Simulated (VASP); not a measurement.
# CoO (Fm-3m) in VASP: notebook, part 2 of 2

VASP 6.6.1.

## 4. Relaxation of cell and atoms, r2SCAN, collinear spin, ferromagnetic start

INCAR

```
PREC = Accurate
ENCUT = 600
EDIFF = 1E-6
ISMEAR = 0
SIGMA = 0.03
LREAL = F
LASPH = T
NELM = 150
ALGO = Normal
ISIF = 3
LWAVE = F
LCHARG = F
ISPIN = 2
MAGMOM = 3 0
LORBIT = 11
LMAXMIX = 4
METAGGA = R2SCAN
LMIXTAU = T
IBRION = 2
NSW = 90
EDIFFG = -0.01
AMIX = 0.2
BMIX = 1E-4
AMIX_MAG = 0.8
BMIX_MAG = 1E-4
```

KPOINTS

```
Automatic mesh
0
Gamma
  12 12 12
```

POSCAR

```
CoO
1.0
    0.0000000000      2.1315000000      2.1315000000
    2.1315000000      0.0000000000      2.1315000000
    2.1315000000      2.1315000000      0.0000000000
Co O
1 1
Direct
    0.0000000000      0.0000000000      0.0000000000
    0.5000000000      0.5000000000      0.5000000000
```

Potentials or basis: VASP PAW PBE potentials, release 64 (Co, O).

Command:

```console
cat potpaw_PBE.64/Co/POTCAR potpaw_PBE.64/O/POTCAR > POTCAR
mpirun -np 1 vasp_std > vasp.out
```

OUTCAR:

```text
PREC = Accurate
   ENCUT = 600
   EDIFF = 1E-6
   ISMEAR = 0
   LREAL = F
   LASPH = T
   NELM = 150
   ISIF = 3
   ISPIN = 2
   LORBIT = 11
   METAGGA = R2SCAN
   IBRION = 2
   NSW = 90
   EDIFFG = -0.01
   AMIX = 0.2
   AMIX_MAG = 0.8

 ion  position               nearest neighbor table
   1  0.000  0.000  0.000-   2 2.13   2 2.13   2 2.13   2 2.13   2 2.13   2 2.13
   2  0.500  0.500  0.500-   1 2.13   1 2.13   1 2.13   1 2.13   1 2.13   1 2.13

  LATTYP: Found a face centered cubic cell.
 ALAT       =     4.2630000000

  Lattice vectors:

 A1 = (   0.0000000000,   2.1315000000,   2.1315000000)
 A2 = (   2.1315000000,   0.0000000000,   2.1315000000)
 A3 = (   2.1315000000,   2.1315000000,   0.0000000000)

Analysis of symmetry for initial positions (statically):
=====================================================================
 Subroutine PRICEL returns:
 Original cell was already a primitive cell.

 Routine SETGRP: Setting up the symmetry group for a
 face centered cubic supercell.

 Subroutine GETGRP returns: Found 48 space group operations
 (whereof 48 operations were pure point group operations)
 out of a pool of 48 trial point group operations.

The static configuration has the point symmetry O_h .

Analysis of symmetry for dynamics (positions and initial velocities):
=====================================================================
 Subroutine PRICEL returns:
 Original cell was already a primitive cell.

 Routine SETGRP: Setting up the symmetry group for a
 face centered cubic supercell.

 Subroutine GETGRP returns: Found 48 space group operations
 (whereof 48 operations were pure point group operations)
 out of a pool of 48 trial point group operations.

[... 253 lines left out ...]

 spin component 1

 k-point     1 :       0.0000    0.0000    0.0000
  band No.  band energies     occupation
      1     -13.2924      1.00000
      2       4.2460      1.00000
      3       4.2460      1.00000
      4       4.6219      1.00000
      5       4.6220      1.00000
      6       4.6220      1.00000
      7       4.8624      1.00000
      8       4.8624      1.00000
      9       4.8624      1.00000
     10       9.9069      0.00000
     11      25.9906      0.00000
     12      27.2600      0.00000
     13      27.2601      0.00000
[... 356 lines left out ...]
      2       0.0757      1.00000
      3       1.6369      1.00000
      4       1.6832      1.00000
      5       5.1764      1.00000
      6       5.3359      1.00000
      7       5.9036      1.00000
      8       6.9931      1.00000
      9       7.7768      1.00000
     10      15.4333      0.00000
     11      18.3395      0.00000
     12      20.8038      0.00000
     13      23.3648      0.00000

 [... further k-points ...]

 spin component 2

 k-point     1 :       0.0000    0.0000    0.0000
  band No.  band energies     occupation
      1     -12.7326      1.00000
      2       5.5936      1.00000
      3       5.5936      1.00000
      4       5.5936      1.00000
      5       7.1283      1.00000
      6       7.1283      1.00000
      7       7.1286      1.00000
      8       9.2851      0.00000
      9       9.2860      0.00000
     10      10.7121      0.00000
     11      26.3131      0.00000
     12      27.9739      0.00000
     13      27.9742      0.00000
[... 397 lines left out ...]
  FREE ENERGIE OF THE ION-ELECTRON SYSTEM (eV)
  ---------------------------------------------------
  free  energy   TOTEN  =       -21.0701565800 eV

  energy  without entropy=      -21.0684470708  energy(sigma->0) =      -21.06930183

 reached required accuracy - stopping structural energy minimisation

 total charge

# of ion       s       p       d       tot
------------------------------------------
    1        0.308   0.393   7.129   7.829
    2        1.553   3.498   0.000   5.051
--------------------------------------------------
tot          1.861   3.891   7.129  12.881

 magnetization (x)

# of ion       s       p       d       tot
------------------------------------------
    1        0.024   0.020   2.645   2.689
    2        0.030   0.264   0.000   0.294
--------------------------------------------------
tot          0.054   0.284   2.645   2.983
```

CONTCAR:

```text
CoO
   1.00000000000000
    -0.0000000000000000    2.1034721151827775    2.1034721151827775
     2.1034721151827775    0.0000000000000000    2.1034721151827775
     2.1034721151827775    2.1034721151827775    0.0000000000000000
  Co              O
     1     1
Direct
     0.0000000000000000    0.0000000000000000    0.0000000000000000
     0.5000000000000000    0.5000000000000000    0.5000000000000000

  0.00000000E+00  0.00000000E+00  0.00000000E+00
  0.00000000E+00  0.00000000E+00  0.00000000E+00
```

It took 1.9 min on 1 thread of Intel Xeon 6975P-C (Granite Rapids), shared host; peak memory 0.19 GiB.

What came out:

```yaml
Free_energy: -21.0702 eV
Relaxed_volume: 9.31 Å³/atom
Relaxed_cell: a = 2.975 Å, b = 2.975 Å, c = 2.975 Å, α = 60.00°, β = 60.00°, γ = 60.00°
Space_group_after_relaxing_to_0.05_Å: Fm-3m (No. 225)
Energy_gained_by_relaxing: 9.7 meV/atom
Ionic_steps: 3
Pressure_after_relaxing: 0.0 GPa
Band_gap_on_the_k_mesh: none (metal or under the smearing width)
Net_moment: 3.00 μB per cell
Site_moments: Co +2.69; O +0.29 μB
Valence_electrons_inside_the_program's_atomic_spheres: Co 7.83; O 5.05
```

The path:
| step | energy change (eV) | largest force (eV/Å) | pressure (GPa) | volume (Å³) |
| --- | --- | --- | --- | --- |
| 1 | 0.0000 | 0.0000 | -7.88 | 19.37 |
| 2 | -0.0077 | 0.0000 | 7.01 | 18.06 |
| 3 | -0.0194 | 0.0000 | 0.01 | 18.61 |

Final structure:
```xyz
2
Lattice="0.0000 2.1035 2.1035 2.1035 0.0000 2.1035 2.1035 2.1035 0.0000" Properties=species:S:1:pos:R:3 pbc="T T T"
Co    0.0000    0.0000    0.0000
O     2.1035    2.1035    2.1035
```

Caveat: the PAW data sets were made with another functional, which shifts forces and pressure a little; a cell with one magnetic atom can't hold antiferromagnetic order, which such compounds often take; semilocal functionals often make such compounds metallic where correlation or magnetic order opens a gap, which also shifts bond lengths.

## 5. Relaxation of cell and atoms, r2SCAN, collinear spin, ferromagnetic start

This run uses another cell than the first one, of 9.31 Å³/atom, 0.961 times its volume.

INCAR: that of step 4 with these lines changed.

```diff
@@ -2,3 +2,3 @@
 ENCUT = 600
-EDIFF = 1E-6
+EDIFF = 1E-7
 ISMEAR = 0
@@ -20,3 +20,3 @@
 NSW = 90
-EDIFFG = -0.01
+EDIFFG = -0.005
 AMIX = 0.2
```

KPOINTS is that of step 4.

POSCAR

```
CoO                                     
1.0
   -0.0000000000      2.1034721152      2.1034721152
    2.1034721152      0.0000000000      2.1034721152
    2.1034721152      2.1034721152      0.0000000000
  Co              O             
     1     1
Direct
     0.0000000000000000    0.0000000000000000    0.0000000000000000
     0.5000000000000000    0.5000000000000000    0.5000000000000000
```

Command:

```console
cat potpaw_PBE.64/Co/POTCAR potpaw_PBE.64/O/POTCAR > POTCAR
mpirun -np 1 vasp_std > vasp.out
```

It took 53 s on 1 thread of Intel Xeon 6975P-C (Granite Rapids), shared host; peak memory 0.18 GiB.

Results (log left out):

```yaml
Free_energy: -21.0679 eV
Pressure_after_relaxing: 0.0 GPa
Band_gap_on_the_k_mesh: none (metal or under the smearing width)
Net_moment: 3.00 μB per cell
Site_moments: Co +2.69; O +0.29 μB
Valence_electrons_inside_the_program's_atomic_spheres: Co 7.83; O 5.05
```

Final structure:
```
Co O
1.0
     0.00000    2.10347    2.10347
     2.10347    0.00000    2.10347
     2.10347    2.10347    0.00000
Co O
1 1
Direct
  0.00000 0.00000 0.00000
  0.50000 0.50000 0.50000
```

Levels at points of the mesh, in eV from the Fermi level:
Spin up:
```
           k point  band 6  band 7  band 8  band 9  band 10  band 11  band 12  band 13
(0.00, 0.00, 0.00)   -3.70   -3.46   -3.46   -3.46     1.58    17.67    18.94    18.94
(0.50, 0.00, 0.00)   -3.00   -2.33   -0.26   -0.26     5.65    10.36    14.35    14.35
(0.50, 0.50, 0.00)   -3.73   -3.16   -2.69   -2.69     6.60    10.80    12.17    17.09
```
Spin down:
| k point | band 3 | band 4 | band 5 | band 6 | band 7 | band 8 | band 9 | band 10 |
| --- | --- | --- | --- | --- | --- | --- | --- | --- |
| (0.00, 0.00, 0.00) | -2.73 | -2.73 | -1.19 | -1.19 | -1.19 | 0.96 | 0.96 | 2.39 |
| (0.50, 0.00, 0.00) | -4.85 | -4.85 | -0.12 | -0.12 | 0.21 | 3.74 | 3.75 | 6.12 |
| (0.50, 0.50, 0.00) | -4.10 | -4.10 | -2.35 | 0.10 | 0.10 | 1.51 | 2.05 | 7.71 |

Caveat: the relaxation stopped at its first step, so nothing moved; the PAW data sets were made with another functional, which shifts forces and pressure a little; a cell with one magnetic atom can't hold antiferromagnetic order, which such compounds often take; semilocal functionals often make such compounds metallic where correlation or magnetic order opens a gap, which also shifts bond lengths. With open d or f shells a metallic result of r2SCAN can be an artefact of self-interaction; +U or a hybrid may open a gap.
